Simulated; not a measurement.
Input and command of a calculation (plane waves; scalar-relativistic PAW potentials unless the input names others):

```yaml
crystal:
  lattice:
    - [6.0950261851, 0.0, 0.0]
    - [0.0, 6.0950261851, 0.0]
    - [0.0, 0.0, 6.0950261851]
  atoms:
    - { symbol: Bi, position: [0.0, 0.5, 0.25] }
    - { symbol: Bi, position: [0.0, 0.5, 0.75] }
    - { symbol: Bi, position: [0.25, 0.0, 0.5] }
    - { symbol: Bi, position: [0.75, 0.0, 0.5] }
    - { symbol: Bi, position: [0.5, 0.75, 0.0] }
    - { symbol: Bi, position: [0.5, 0.25, 0.0] }
    - { symbol: Rh, position: [0.0, 0.0, 0.0] }
    - { symbol: Rh, position: [0.5, 0.5, 0.5] }
basis:
  ecutwfc: 420
kpoints:
  mp_grid: { grid: [6, 6, 6] }
hamiltonian:
  xc: pbe
scf:
  occupations: { method: gaussian, width: 0.1 }
  max_iter: 80
output:
  forces: true
  eigenvalues: true
  stress: true
relax:
  adjacent_minimum: "off"
  f_tol: 0.01
  max_steps: 80
  cell: { stress_tol: 0.05 }
  max_displacement: 2.0
```

```bash
dft run input.yaml --threads 1 --pin off --max-ram 2560MiB --backend cpu --events-out ev --progress --plain --runs-dir out
```

Abridged log:
```
Basis set: ecut = 420 eV, 4385 PW (Γ), exchange–correlation on 90×90×90 points (8 copies of the dense FFT grid, shifted against one another)
Bands: 75, of which v1, the nominal top of the filled ones, is band 62 counted from 1 (61 counted from 0)
Symmetry: 48 space group operations
k-points: 20 of 216
SCF iter   1: F=—  HF=-87182.235322 eV  |F-HF|=—  |Δ(HF+E_count)|=         —  Δρ=4.90e-3  dr2=2.00e-2  ethr=1.77e-3  ⟨swp⟩=6.7  Hψ=5601  notcnv=0  defer=1
SCF iter   2: F=—  HF=-87182.236380 eV  |F-HF|=—  |Δ(HF+E_count)|=   1.06e-3  Δρ=2.61e-3  dr2=7.17e-3  ethr=1.62e-5  ⟨swp⟩=2.0  Hψ=2277  notcnv=0  defer=1
SCF iter   3: F=—  HF=-87182.235294 eV  |F-HF|=—  |Δ(HF+E_count)|=   1.09e-3  Δρ=3.06e-4  dr2=2.33e-4  ethr=5.78e-6  ⟨swp⟩=2.2  Hψ=1926  notcnv=0  defer=1
SCF iter   4: F=—  HF=-87182.235270 eV  |F-HF|=—  |Δ(HF+E_count)|=   2.42e-5  Δρ=1.02e-4  dr2=3.48e-5  ethr=1.88e-7  ⟨swp⟩=2.6  Hψ=2366  notcnv=0  defer=1
SCF iter   5: F=—  HF=-87182.235138 eV  |F-HF|=—  |Δ(HF+E_count)|=   1.32e-4  Δρ=2.22e-5  dr2=1.00e-6  ethr=2.81e-8  ⟨swp⟩=2.1  Hψ=2020  notcnv=0  defer=1
SCF iter   6: F=—  HF=-87182.235138 eV  |F-HF|=—  |Δ(HF+E_count)|=   2.81e-7  Δρ=7.89e-6  dr2=1.29e-7  ethr=8.06e-11  ⟨swp⟩=10.2  Hψ=7354  notcnv=0
SCF iter   7: F=-87182.235138 eV  HF=-87182.235138 eV  |F-HF|=5.66e-9  |Δ(HF+E_count)|=   3.84e-8  Δρ=2.18e-6  dr2=1.44e-8  ethr=8.06e-11  ⟨swp⟩=4.0  Hψ=4550  notcnv=0
SCF 1 converged in 7 iterations: F = -87182.235138 eV  dr2 = 1.44e-8
relax step   1: F+E_penalty+E_count = -87182.23513839 eV  Δ(F+E_penalty+E_count) = +0.000e0 eV  max|allowed force component| = 7.965e-17 eV/Å  Δτ_max = 0.0000 Å  P = -3.848 GPa  Ω = 226.426 Å³  (7 SCF iters, dr2 threshold 1.00e-7 eV, accepted)
Crystal: 8 atoms, lattice volume = 203.034 Å³
Basis set: ecut = 420 eV, 3911 PW (Γ), exchange–correlation on 90×90×90 points (8 copies of the dense FFT grid, shifted against one another)
Initial density: handed on by an earlier stage of this run
Initial wavefunctions: those handed on with the density
SCF iter   1: F=—  HF=-87182.336785 eV  |F-HF|=—  |Δ(HF+E_count)|=         —  Δρ=5.64e-3  dr2=9.74e-2  ethr=7.55e-5  ⟨swp⟩=2.0  Hψ=7626  notcnv=0
   ...
SCF iter   5: F=-87182.419614 eV  HF=-87182.419614 eV  |F-HF|=1.27e-9  |Δ(HF+E_count)|=  9.46e-10  Δρ=1.23e-6  dr2=2.83e-9  ethr=9.09e-11  ⟨swp⟩=2.5  Hψ=2379  notcnv=0
SCF iter   6: F=-87182.419614 eV  HF=-87182.419614 eV  |F-HF|=1.16e-10  |Δ(HF+E_count)|=  9.46e-10  Δρ=2.87e-7  dr2=2.80e-10  ethr=2.28e-12  ⟨swp⟩=1.1  Hψ=4350  notcnv=0
SCF 4 converged in 6 iterations: F = -87182.419614 eV  dr2 = 2.80e-10
relax step   4: F+E_penalty+E_count = -87182.41961390 eV  Δ(F+E_penalty+E_count) = -1.662e-3 eV  max|allowed force component| = 1.087e-16 eV/Å  Δτ_max = 0.0000 Å  P = -0.005 GPa  Ω = 212.275 Å³  energy of the carried Pulay correction = +3.488e-3 eV  (6 SCF iters, dr2 threshold 3.52e-7 eV, accepted)
Basis set: ecut = 420 eV, 4139 PW (Γ), exchange–correlation on 80×80×80 points (8 copies of the dense FFT grid, shifted against one another)
Initial wavefunctions: pseudopotential atomic-orbital guess (no wavefunctions were taken with the density)
SCF iter   1: F=—  HF=-87182.415965 eV  |F-HF|=—  |Δ(HF+E_count)|=         —  Δρ=1.14e-4  dr2=5.05e-6  ethr=3.67e-8  ⟨swp⟩=4.0  Hψ=10409  notcnv=0
SCF iter   2: F=—  HF=-87182.415865 eV  |F-HF|=—  |Δ(HF+E_count)|=   9.93e-5  Δρ=5.85e-5  dr2=1.21e-6  ethr=4.07e-9  ⟨swp⟩=2.5  Hψ=2746  notcnv=0
SCF iter   3: F=—  HF=-87182.415866 eV  |F-HF|=—  |Δ(HF+E_count)|=   8.47e-7  Δρ=7.65e-6  dr2=4.11e-8  ethr=9.79e-10  ⟨swp⟩=2.0  Hψ=2723  notcnv=0
SCF iter   4: F=—  HF=-87182.415866 eV  |F-HF|=—  |Δ(HF+E_count)|=   2.03e-8  Δρ=5.08e-7  dr2=2.89e-10  ethr=3.32e-11  ⟨swp⟩=2.0  Hψ=1984  notcnv=0
SCF iter   5: F=-87182.415866 eV  HF=-87182.415866 eV  |F-HF|=0.00e0  |Δ(HF+E_count)|=  9.31e-10  Δρ=8.72e-8  dr2=2.28e-11  ethr=1.00e-12  ⟨swp⟩=1.0  Hψ=1500  notcnv=0
SCF iter   6: F=-87182.415866 eV  HF=-87182.415866 eV  |F-HF|=1.02e-10  |Δ(HF+E_count)|=  1.46e-11  Δρ=3.62e-8  dr2=6.67e-12  ethr=1.00e-12  ⟨swp⟩=3.8  Hψ=5066  notcnv=0
SCF 5 converged in 6 iterations: F = -87182.415866 eV  dr2 = 6.67e-12
SCF converged after 6 iterations
Free energy (F): -87182.415866 eV
Harris-Foulkes:  -87182.415866 eV  (|F-HF|=1.02e-10)
Internal energy: -87182.395230 eV  (E = F + TS)
E sigma→0 (E₀):  -87182.405548 eV
Entropy (-TS):   -0.020636 eV (-2.580 meV/atom)
Fermi energy:    13.348741 eV
--- Forces (eV/Å), atoms counted from 1 ---
  atom   1  Bi     0.00000000     0.00000000     0.00000000
  atom   2  Bi     0.00000000     0.00000000     0.00000000
  atom   3  Bi     0.00000000     0.00000000     0.00000000
  atom   4  Bi     0.00000000     0.00000000     0.00000000
  atom   5  Bi     0.00000000     0.00000000     0.00000000
  atom   6  Bi     0.00000000     0.00000000     0.00000000
  atom   7  Rh     0.00000000     0.00000000     0.00000000
  atom   8  Rh     0.00000000     0.00000000     0.00000000
--- Stress (GPa, compression-positive) ---
       -0.001638       0.000000       0.000000
        0.000000      -0.001638       0.000000
        0.000000       0.000000      -0.001638
  P = ⅓ Tr σ = -0.0016 GPa (-0.016 kbar)
--- Relaxed structure (4 steps of the walk, 4 accepted, 1 SCFs on fresh bases) ---
  F+E_penalty+E_count = -87182.41586633 eV   max|allowed force component| = 1.411e-16 eV/Å   (the final SCF, on the basis selected at the relaxed cell)
  cell:  # Å, volume = 212.2746 Å³
    - [5.96530562, 0.0, 0.0]
    - [0.0, 5.96530562, 0.0]
    - [0.0, 0.0, 5.96530562]
  atoms:
    - { symbol: Bi, position: [0.0, 0.5, 0.25] }
    - { symbol: Bi, position: [0.0, 0.5, 0.74999999] }
    - { symbol: Bi, position: [0.25, 0.0, 0.5] }
    - { symbol: Bi, position: [0.74999999, 0.0, 0.5] }
    - { symbol: Bi, position: [0.5, 0.74999999, 0.0] }
    - { symbol: Bi, position: [0.5, 0.25, 0.0] }
    - { symbol: Rh, position: [0.0, 0.0, 0.0] }
    - { symbol: Rh, position: [0.5, 0.5, 0.5] }
```

One setting here is unusual or wrong in general: relaxation steps far too long (relax.max_displacement: not typed → 2.0). For this cell it did little harm to the result: the run converged in 31 SCF iterations over all its steps (reference: 31) with an energy at zero smearing within 0.01 meV/atom of the reference's, a relaxed volume of 26.53 Å³/atom, pressure 0.00 GPa, largest force 0.000 eV/Å, no gap on the mesh. A reference run from the same start on usual settings converged, and the end of its own relaxation has a relaxed volume of 26.54 Å³/atom, pressure -0.01 GPa, largest force 0.000 eV/Å, no gap on the mesh.

It took 110 s on 1 thread of Intel(R) Xeon(R) Platinum 8488C (Sapphire Rapids), with other jobs on the host, peak memory 0.64 GiB.